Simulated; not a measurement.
The calculation used DFT PBE, scalar-relativistic, plane waves, PAW. The screen uses 420 eV, coarse Γ-centred meshes (up to 0.6 Å⁻¹ on the start cell), Gaussian smearing of 0.15 eV, tolerances of 0.08 eV/Å and 0.8 GPa and 16 steps at most, with the symmetry of each start kept. Magnetic atoms start with parallel moments. Energies are free energies per atom, good to about 0.1 eV/atom between metallic cells, end volumes are rough, and groups of ends are read at 0.1 Å.

Two unrelaxed guesses for CrIn₂N₂:

A.

```cif
data_structure
_symmetry_space_group_name_H-M 'I4/mmm'
_symmetry_Int_Tables_number 139
_cell_length_a 3.6384
_cell_length_b 3.6384
_cell_length_c 12.4210
_cell_angle_alpha 90.000
_cell_angle_beta 90.000
_cell_angle_gamma 90.000
_cell_volume 164.43
loop_
_atom_site_label
_atom_site_type_symbol
_atom_site_symmetry_multiplicity
_atom_site_Wyckoff_symbol
_atom_site_fract_x
_atom_site_fract_y
_atom_site_fract_z
_atom_site_occupancy
Cr1 Cr 2 a 0.00000 0.00000 0.00000 1
In1 In 4 e 0.00000 0.00000 0.34681 1
N1 N 4 e 0.00000 0.00000 0.14331 1
```

B.

```cif
data_structure
_symmetry_space_group_name_H-M 'I4/mmm'
_symmetry_Int_Tables_number 139
_cell_length_a 4.1123
_cell_length_b 4.1123
_cell_length_c 9.5561
_cell_angle_alpha 90.000
_cell_angle_beta 90.000
_cell_angle_gamma 90.000
_cell_volume 161.60
loop_
_atom_site_label
_atom_site_type_symbol
_atom_site_symmetry_multiplicity
_atom_site_Wyckoff_symbol
_atom_site_fract_x
_atom_site_fract_y
_atom_site_fract_z
_atom_site_occupancy
Cr1 Cr 2 a 0.00000 0.00000 0.00000 1
In1 In 4 d 0.00000 0.50000 0.25000 1
N1 N 4 e 0.00000 0.00000 0.37500 1
```

Question: Which is lower as given, and which after relaxing?

Answer: As given, A is lower by 0.78 eV/atom. Relaxed, A is lower by 0.16 eV/atom, so the order holds. A goes from I4/mmm at 16.4 Å³/atom to I4/mmm at 14.1 Å³/atom and gains 0.13 eV/atom. B goes from I4/mmm at 16.2 Å³/atom to I4/mmm at 17.9 Å³/atom and gains 0.75 eV/atom. The closest pair in A goes from Cr–N at 1.78 Å to Cr–N at 1.93 Å. The closest pair in B goes from In–N at 2.38 Å to Cr–N at 1.88 Å. At the end: counting N atoms around Cr and In (those within 1.25 times the shortest such distance or 1.15 times the sum of covalent radii; a plus sign parts nearer from farther groups), A has Cr 2, In 1+4 and B has Cr 2, In 4. The lowest end among all the guesses of this search lies 0.28 eV/atom under the better of the two.

Other magnetic orders may lie lower.

Run times: of two of the runs behind this (PBE cell relaxation; inputs of 5 atoms), the shorter took 2.1 min of wall time and the longer 3 min, on one thread of Intel Xeon at 2.5 GHz (Skylake/Cascade Lake). Launch command: `dft run input.yaml --threads 1 --pin off --max-ram 2560MiB --backend cpu --events-out ev --progress --plain --runs-dir out`. The hosts were shared, so the times are rough. The program was a development build.
